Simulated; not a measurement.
# ReO3-type ReF3

The computed numbers are results of PBE, scalar-relativistic (collinear spin) in a plane-wave PAW code at 420 eV, Γ-centred 10×10×10 mesh, 0.05 eV Gaussian smearing. The datasets are the program's generated set soft_2.

```
Re F
1.0
     4.07274    0.00000    0.00000
     0.00000    4.07274    0.00000
     0.00000    0.00000    4.07274
Re F
1 3
Cartesian
  0.0000 0.0000 0.0000
  2.0364 0.0000 0.0000
  0.0000 0.0000 2.0364
  0.0000 2.0364 0.0000
```

The cell came from substitution into a structure type; whether the compound takes it is for experiment to say. The ideal cubic cell shuts out tilts of the octahedra, which such structures often take.

Magnetic state: ferromagnetic, site spin moments Re 1.03; F 0.09 μB.

The cell above was scaled in volume, its shape and atoms being fixed by the lattice's symmetry. Energies are counted from the cell above.

Cell and atoms are those of this level's equilibrium.

```json
{"V (Å³/atom)": "15.96", "ΔE (meV/atom)": "19.1", "P (GPa)": "6.6", "largest moment (μB)": "0.89"}
{"V (Å³/atom)": "16.21", "ΔE (meV/atom)": "?", "P (GPa)": "?", "largest moment (μB)": "?"}
{"V (Å³/atom)": "16.55", "ΔE (meV/atom)": "2.5", "P (GPa)": "2.4", "largest moment (μB)": "1.01"}
{"V (Å³/atom)": "16.89", "ΔE (meV/atom)": "0.0", "P (GPa)": "0.0", "largest moment (μB)": "1.03"}
{"V (Å³/atom)": "17.23", "ΔE (meV/atom)": "2.3", "P (GPa)": "-2.1", "largest moment (μB)": "1.04"}
{"V (Å³/atom)": "17.56", "ΔE (meV/atom)": "8.7", "P (GPa)": "-3.8", "largest moment (μB)": "1.08"}
{"V (Å³/atom)": "18.07", "ΔE (meV/atom)": "24.0", "P (GPa)": "-5.5", "largest moment (μB)": "1.23"}
{"V (Å³/atom)": "18.58", "ΔE (meV/atom)": "40.9", "P (GPa)": "-5.6", "largest moment (μB)": "1.54"}
```

Question: Fill in the withheld row.

Answer: ΔE (meV/atom): 10.1, P (GPa): 4.9, largest moment (μB): 0.98.

Question: Can a bulk modulus be trusted from these points?

Answer: No. A third-order Birch–Murnaghan fit leaves a scatter of 0.50 meV/atom or an implausible B0′ (10.1): the points don't lie on one smooth branch, as happens when the electronic, magnetic or structural state changes along the curve, or when mesh and smearing noise in a metal outweighs the curvature.

The moment grows with the volume: wider spacing narrows the bands, and exchange then polarises them more fully.

For elements this heavy, spin–orbit coupling would shift levels and gaps; it isn't included here. The program warned that the potential is rough where the density is thin (voids or gaps), so long spacings are poorly fixed. Site moments are of spin, integrated over atomic spheres. Compounds of this kind are often insulators, so the metal found may come from the functional, which lacks a U or exact exchange, or from the structure.

Timing: 8 of the runs behind this (inputs of 4 atoms) took 5.9 to 30 s of wall time each (median 6.7 s), on 2 threads of Arm Neoverse V2. Launch command: `dft run input.yaml --threads 2 --pin off --max-ram 2662MiB --backend cpu --events-out ev --progress --plain --runs-dir out`. The hosts were shared with other jobs. The program was a development build.
